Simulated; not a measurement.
**Trial structures of K₂In₂Ag₃: starts and ends**

The calculation used DFT PBE, scalar-relativistic, plane waves, PAW. All cells share a 420 eV cutoff and Γ-centred k meshes spaced about 0.3 Å⁻¹ or finer (0.25 for metals, 2π included). No spin polarisation in the final relaxations.

Each guess was relaxed in cell and atoms at zero pressure, within the symmetry of its start. These are static total energies at zero pressure. Coordination counts all near atoms (those within 1.25 times the shortest distance at each site; a plus sign parts nearer from farther groups; a slash parts the counts of unlike sites).

```tsv
guess	made from	start group	V start (Å³/atom)	end group	V end (Å³/atom)	coordination at the end	gap on mesh (eV)	E over the lowest end (meV/atom)
1	random cell	P6/mmm	31.4	P6/mmm	26.1	K 15, In 8, Ag 4+4	0	0
2	random cell	P3m1	32.6	P-6m2	36.5	K 6+6, In 5, Ag 4+2	0	35
3	Co3Sn2S2 type	R-3m	21.4	R-3m	30.0	K 6+2/12, In 3, Ag 8+2	0	108
4	Gd2B3C2 type	Cmmm	22.2	?	?	?	?	?
5	random cell	P6/mmm	25.4	P6/mmm	27.5	K 12, In 2+6/8, Ag 6+4	0	113
6	random cell	P6mm	30.3	P6mm	31.9	K 12+1/14, In 9, Ag 4+4	0	78
```

Guess 4 as it starts:

```
CELL_PARAMETERS angstrom
2.07371 -8.28575 0.00000
2.07371 8.28575 0.00000
0.00000 0.00000 4.51465
ATOMIC_POSITIONS crystal
K 0.13445 0.86555 0.00000
K 0.86555 0.13445 0.00000
In 0.60489 0.39511 0.50000
In 0.39511 0.60489 0.50000
Ag 0.71704 0.28296 0.50000
Ag 0.28296 0.71704 0.50000
Ag 0.50000 0.50000 0.50000
```

Task: Predict the end of this guess and its energy over the lowest end.

Result: It ends in space group Cmmm (No. 65), with a = 4.988 Å, b = 19.754 Å, c = 4.760 Å, 33.5 Å³/atom and no gap. It lies 118 meV/atom over the lowest end, within the noise of guess 5 and so the highest of the set. Counting all near atoms, this end has K 11, In 4, Ag 2/5+2 and the lowest (guess 1) has K 15, In 8, Ag 4+4.

```
K In Ag
1.0
     2.49382   -9.87725    0.00000
     2.49382    9.87725    0.00000
     0.00000    0.00000    4.76009
K In Ag
2 2 3
Direct
  0.08937 0.91063 0.00000
  0.91063 0.08937 0.00000
  0.64287 0.35713 0.50000
  0.35713 0.64287 0.50000
  0.78610 0.21390 0.50000
  0.21390 0.78610 0.50000
  0.50000 0.50000 0.50000
```

The zero of energy is the elements' standard structures at the same level; no fitted shifts are applied.

Task: Is the lowest end bound against the elements?

Result: Yes: its formation energy is −0.04 eV/atom. Whether it is stable depends on the other phases of the system, which aren't compared here.

For metals, differences of a few meV/atom aren't resolved. Cells relaxed within their symmetry can be saddle points. A lower structure may well exist outside this small set. Some candidate types were left out of the draw beforehand, so a known form may be missing.

Run times: 12 of the runs behind this (PBE cell relaxation; inputs of 7 atoms) took 20 s to 12 min of wall time each (median 2 min), on one thread of Arm Neoverse V1. Launch command: `dft run input.yaml --threads 1 --pin off --max-ram 2560MiB --backend cpu --events-out ev --progress --plain --runs-dir out`. The hosts were shared with other jobs. The program was a development build.
